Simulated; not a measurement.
This is a zone-centre phonon calculation by perturbation theory with a PAW code on GaN (wurtzite); the level of theory is PBEsol. The cell was relaxed beforehand with PBEsol.

Input (YAML):
```yaml
crystal:
  lattice:
    - [3.1826048381, 0.0, 0.0]
    - [-1.591302419, 2.75621664, 0.0]
    - [0.0, 0.0, 5.1853891516]
  atoms:
    - { symbol: Ga, position: [0.3333333333, 0.6666666667, -0.0008042293] }
    - { symbol: Ga, position: [0.6666666667, 0.3333333333, 0.4991957707] }
    - { symbol: "N", position: [0.3333333333, 0.6666666667, 0.3758042293] }
    - { symbol: "N", position: [0.6666666667, 0.3333333333, 0.8758042293] }
kpoints:
  mp_grid: { grid: [9, 9, 4] }
hamiltonian:
  xc: pbesol
scf:
  occupations: { method: fixed }
phonons:
  method: dfpt
  dielectric: true
  qpoints: [[0, 0, 0]]
  rigid_motions: translations
```

Run as `dft run input.yaml --threads 4 --pin off --max-ram 7372MiB --backend cpu --events-out ev --progress --plain --runs-dir out`.

Question: It ran on 4 threads of Arm Neoverse V1 (shared host). About how long did it take, and how much host memory at the peak?

Answer: About 73 s, with a peak of 1.4 GiB.

Output, abridged:
```
Functional definition: PBEsol
Crystal: 4 atoms, lattice volume = 45.486 Å³
Basis set: ecut = 420 eV, 893 PW (Γ)
Bands: 22, of which v1, the nominal top of the filled ones, is band 18 counted from 1 (17 counted from 0)
Symmetry: 12 space group operations
k-points: 95 of 324 (irreducible under 2 space group operations, time reversal used)
SCF iter   1: HF=-8245.714051 eV  Δρ=1.27e-2  dr2=7.09e-2
SCF iter   2: HF=-8245.694048 eV  Δρ=1.89e-3  dr2=1.65e-3
SCF iter   3: HF=-8245.693855 eV  Δρ=8.89e-4  dr2=2.67e-4
SCF iter   4: HF=-8245.693877 eV  Δρ=1.56e-4  dr2=1.24e-5
SCF iter   5: HF=-8245.693866 eV  Δρ=1.06e-4  dr2=3.21e-6
SCF iter   6: HF=-8245.693870 eV  Δρ=2.04e-5  dr2=1.34e-7
SCF iter   7: HF=-8245.693870 eV  Δρ=3.05e-6  dr2=4.20e-9
SCF iter   8: HF=-8245.693870 eV  Δρ=5.36e-7  dr2=1.48e-10
SCF iter   9: HF=-8245.693870 eV  Δρ=8.66e-8  dr2=2.86e-12
SCF 1 converged in 9 iterations: F = -8245.693870 eV  dr2 = 2.86e-12
SCF 1 converged in 4 iterations: F = -8245.693845 eV  dr2 = 3.81e-8
WARN: field response: ε∞ stands inside a basis, on 14×14×8 points; the force constants stand on the 9×9×4 k-mesh, whose period is 9.39 times the interband length at k = (0.0000, 0.0000, 0.0000), direct gap 1.875 eV, under 14 […]
Free energy (F): -8245.693870 eV
Fermi energy:    9.623568 eV
--- Phonons (Γ-DFPT): 4 representative perturbations + reference, on 95 of 324 k-points ---
  Γ frequencies (cm⁻¹): 0.00 0.00 0.00 136.46 136.46 327.20 522.13 544.64 544.64 553.37 553.37 677.91
  ε∞ (high-frequency dielectric tensor):
        5.839972     0.000000     0.000000
        0.000000     5.839972     0.000000
        0.000000     0.000000     6.024038
  ε⁰ (static dielectric tensor: ions relaxed, cell fixed):
       10.099220     0.000000     0.000000
        0.000000    10.099220     0.000000
        0.000000     0.000000    11.175547
  ε⁰ − ε∞ (ionic part):
        4.259248     0.000000     0.000000
        0.000000     4.259248     0.000000
        0.000000     0.000000     5.151508
  Born effective charges Z* (e; rows j = field, columns β = displacement):
    site 0:
         2.60982    0.00000    0.00000
         0.00000    2.60982    0.00000
         0.00000    0.00000    2.75157
    site 1:
         2.60982    0.00000    0.00000
         0.00000    2.60982    0.00000
         0.00000    0.00000    2.75157
    site 2:
        -2.60982    0.00000    0.00000
         0.00000   -2.60982    0.00000
         0.00000    0.00000   -2.75157
    site 3:
        -2.60982    0.00000    0.00000
         0.00000   -2.60982    0.00000
         0.00000    0.00000   -2.75157
  ε∞ is read to err by 1.8e-2, Z* by 1.5e-2 e
  optical modes at Γ without the LO–TO term, one row a degenerate level:
      ω (cm⁻¹)  modes    IR ((D/Å)²/amu)
        136.46      2             0.0000
        327.20      1             0.0000
        522.13      1            29.9511
        544.64      2            53.8892
        553.37      2             0.0000
        677.91      1             0.0000
  optical modes at Γ + LO–TO along q̂ = [1.0000, 0.0000, 0.0000]:
      ω (cm⁻¹)  modes    IR ((D/Å)²/amu)
        136.46      2             0.0000
        327.20      1             0.0000
        522.13      1            29.9511
        544.64      1            26.9446
        553.37      2             0.0000
        677.91      1             0.0000
        716.22      1            26.9446
  optical modes at Γ + LO–TO along q̂ = [0.0000, 1.0000, 0.0000]: as above
  optical modes at Γ + LO–TO along q̂ = [0.0000, 0.0000, 1.0000]:
      ω (cm⁻¹)  modes    IR ((D/Å)²/amu)
        136.46      2             0.0000
        327.20      1             0.0000
        544.64      2            53.8892
        553.37      2             0.0000
        677.91      1             0.0000
        711.17      1            29.9511
```

The zone-centre optical frequencies run from 136 to 678 cm⁻¹, none imaginary (the rest of the zone wasn't tested). With the long-range field the highest mode reaches 716 cm⁻¹. By the program's warning the force constants, and with them frequencies and ε⁰, aren't converged on this mesh. ε∞: 5.84 along x and y, 6.02 along z. With the ions relaxed, ε⁰ is 10.1 along x and y, 11.2 along z. Born charges, averaged over directions: Ga +2.66, N -2.66 e.

The values are computed, spin-unpolarised, and not measurements.
